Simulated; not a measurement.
All numbers below come from an electronic-structure code, DFT PBE, scalar-relativistic, plane waves, PAW. All cells share a 420 eV cutoff and Γ-centred k meshes spaced about 0.3 Å⁻¹ or finer (0.25 for metals, 2π included). Collinear spin where magnetic atoms keep a moment.

Temperature and zero-point effects are left out.

Two forms of MoIr₃ were relaxed alike.

A. (no moments)

```xyz
4
Lattice="3.8866 0.0000 0.0000 0.0000 3.8866 0.0000 0.0000 0.0000 3.8866" Properties=species:S:1:pos:R:3 pbc="T T T"
Mo    1.9433    1.9433    1.9433
Ir    0.0000    1.9433    0.0000
Ir    0.0000    0.0000    1.9433
Ir    1.9433    0.0000    0.0000
```

B. (no moments)

```xyz
4
Lattice="-1.9475 1.9475 3.8794 1.9475 -1.9475 3.8794 1.9475 1.9475 -3.8794" Properties=species:S:1:pos:R:3 pbc="T T T"
Mo    0.0000    0.0000    0.0000
Ir    0.0000    0.0000    3.8794
Ir    1.9475    0.0000    1.9397
Ir    0.0000    1.9475    1.9397
```

Question: Which arrangement of the elements on these sites is preferred, and by what margin?

Answer: A is lower, by 40 meV/atom. The two share one framework of sites and differ in which element sits where. A has the Cu3Au (L1_2) type, space group Pm-3m (No. 221), 14.7 Å³/atom and no gap on its mesh; B has the TiAl3 (D0_22) type, space group I4/mmm (No. 139), 14.7 Å³/atom and no gap. Counting all near atoms (those within 1.25 times the shortest distance at each site), A and B both have Mo 12, Ir 12. Both come from trial cells of a structure search, whose lowest cell (Ni3Sn (D0_19) type, P6_3/mmc, 14.6 Å³/atom) lies 68 meV/atom below the lower of the two. The part of the Crystallography Open Database at hand lists MoIr3 in space group No. 194, which no cell shown has.

These runs have no spin–orbit coupling, which can matter for Ir. Trial moments fell under 0.15 μB along the way in Pm-3m and I4/mmm; another start might hold them. With atoms moved at random, A came back. B had no clear such test and can be a saddle point.

Wall times, where recorded: PBE single point (2 runs, 4 atoms), 3.6 to 10 s each; PBE cell relaxation (3 runs, 4 to 8 atoms), 23 to 51 s each. They ran on one thread of Intel Xeon Platinum 8488C (Sapphire Rapids). Launch command: `dft run input.yaml --threads 1 --pin off --max-ram 2560MiB --backend cpu --events-out ev --progress --plain --runs-dir out`. Each time covers all that its run computed. The hosts were shared, and the program was a development build.
